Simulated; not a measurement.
# A plane-wave run on ScCo2

The input, for the program (plane waves, PAW):

```yaml
crystal:
  lattice:
    - [0.0, 3.463815, 3.463815]
    - [3.463815, 0.0, 3.463815]
    - [3.463815, 3.463815, 0.0]
  atoms:
    - { symbol: Sc, position: [0.0, 0.0, 0.0] }
    - { symbol: Sc, position: [0.25, 0.25, 0.25] }
    - { symbol: Co, position: [0.625, 0.625, 0.625] }
    - { symbol: Co, position: [0.125, 0.625, 0.625] }
    - { symbol: Co, position: [0.625, 0.625, 0.125] }
    - { symbol: Co, position: [0.625, 0.125, 0.625] }
  symmetry: { tolerance: 0.0003 }
kpoints:
  mp_grid: { grid: [9, 9, 9], shift: [0, 0, 0] }
  band_path:
    path:
      - [0.0, 0.0, 0.0]
      - [0.5, 0.0, 0.5]
      - [0.625, 0.25, 0.625]
      - [0.375, 0.375, 0.75]
      - [0.0, 0.0, 0.0]
      - [0.5, 0.5, 0.5]
      - [0.5, 0.25, 0.75]
      - [0.5, 0.0, 0.5]
    npoints: 8
magnetization:
  spin_polarized: false
scf:
  occupations: { method: fermi_dirac }
  lower_state_search: "off"
  max_iter: 200
hamiltonian:
  pseudopotentials: { kind: paw }
  xc: pbe
basis:
  ecutwfc: 420
  fft_grid_basis: typed
output:
  forces: true
  stress: true
  eigenvalues: true
  bader: true
  populations: true
  elf: true
  write_potential: true
  volumetric_format: npy
  dos:
    e_range: [-12, 8]
    de: 0.05
    projected: { site_lists: { Co: [Co], Sc: [Sc] } }
checkpoint:
  read: saved_state
```

The run starts from an earlier solution of this cell. 

Parts of the output:

```
SCF iter   1: F=—  Δρ=3.29e-3  dr2=8.82e-3
SCF iter   2: F=—  Δρ=1.08e-3  dr2=1.41e-3
SCF iter   3: F=—  Δρ=2.84e-4  dr2=1.35e-4
SCF iter   4: F=—  Δρ=1.13e-4  dr2=7.07e-6
SCF iter   5: F=—  Δρ=3.28e-5  dr2=8.57e-7
SCF iter   6: F=-24778.3252 eV  Δρ=5.91e-6  dr2=3.06e-8
Free energy (F): -24778.3252 eV
Harris-Foulkes:  -24778.3252 eV  (|F-HF|=1.98e-8)
Internal energy: -24778.0565 eV  (E = F + TS)
E sigma→0 (E₀):  -24778.1908 eV
Entropy (-TS):   -0.2687 eV (-44.778 meV/atom)
Fermi energy:    15.2762 eV
--- Per-component energies (eV) ---
  E_band       = -1384.2599
  E_kinetic    = 2347.7465
  E_local      = -15016.6227  (includes V_loc(G=0)·N_el)
  E_nonlocal   = 1974.4637
  E_hartree    = 6290.1408
  E_xc         = -847.8938
  E_vxc        = -1083.2938  (∫ρ·V_xc dr)
  E_paw        = -7970.1829  (= ΣΔE_a)
  E_vpaw       = -2186.8506  (= ΣTr[D̂ρ^β])
  E_aug_tail   = 0.0002  (compensation charges beyond the density's cutoff)
  E_ewald      = -11555.7085
  E_smearing   = -0.2687  (= −TS)
--- Stress (GPa, compression-positive) ---
       -5.3772       0.0000       0.0000
        0.0000      -5.3772       0.0000
        0.0000       0.0000      -5.3772
  P = ⅓ Tr σ = -5.3772 GPa (-53.772 kbar)
```

Origin: a known structure type with other elements, at an estimated volume, so it need not be a known compound. Caveats: no spin polarisation, so a magnetic state may lie lower.

Time and hardware: the run behind this (6 atoms in its input) took 47 s of wall time on one thread (processor not recorded). The program was a development build.
